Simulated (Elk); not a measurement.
## Structural energies of virtual metals along a row

Elk 11.2.3 (with local patches), all-electron APW+lo under PBE, scalar-relativistic bands without spin–orbit coupling, R·Kmax = 7.5, k spacing 0.17 Å⁻¹, smearing 0.05 to 0.08 eV. Each row is a metal of one kind of atom with the nuclear charge Z (fractional values are virtual atoms), in bcc, fcc and hcp (c/a = 1.62) at the volume given, which was set and not relaxed, so trends mix Z with V. N(EF) comes from the interpolated density of states. Spin is left out. Energies are extrapolated to zero smearing and carry up to 10 meV/atom of mesh noise.

| Z | V (Å³/atom) | fcc − bcc (meV/atom) | hcp − bcc (meV/atom) | N(EF) bcc (states/eV) | sphere radius (bohr) |
| --- | --- | --- | --- | --- | --- |
| 74.20 | 14.00 | ? | 487 | 0.59 | 2.36 |
| 75.42 | 12.91 | ? | -750 | 0.99 | 2.30 |
| 75.85 | 14.38 | -708 | ? | 1.29 | 2.38 |
| 76.67 | 15.15 | -710 | -699 | 2.09 | 2.42 |
| 79.57 | 24.56 | -15 | -17 | 0.51 | 2.60 |
| 82.35 | 33.54 | -17 | -23 | 0.67 | 2.60 |
| 82.46 | 31.95 | -23 | -29 | 0.65 | 2.60 |

(1) What belongs in the row "75.42", column "fcc − bcc (meV/atom)"?

(2) Fill in "fcc − bcc (meV/atom)" for the row "74.20".

(3) Give the missing entry: row "75.85", column "hcp − bcc (meV/atom)".

Answers

(1) -576.

(2) 403.

(3) -857.

Run times: 21 timed runs behind this took 15 s to 1.9 min of wall time each (median 30 s), on one thread of various Arm Neoverse and Intel Xeon processors. Launch command: `OMP_NUM_THREADS=1 elk`. The hosts were shared, so the times are rough.
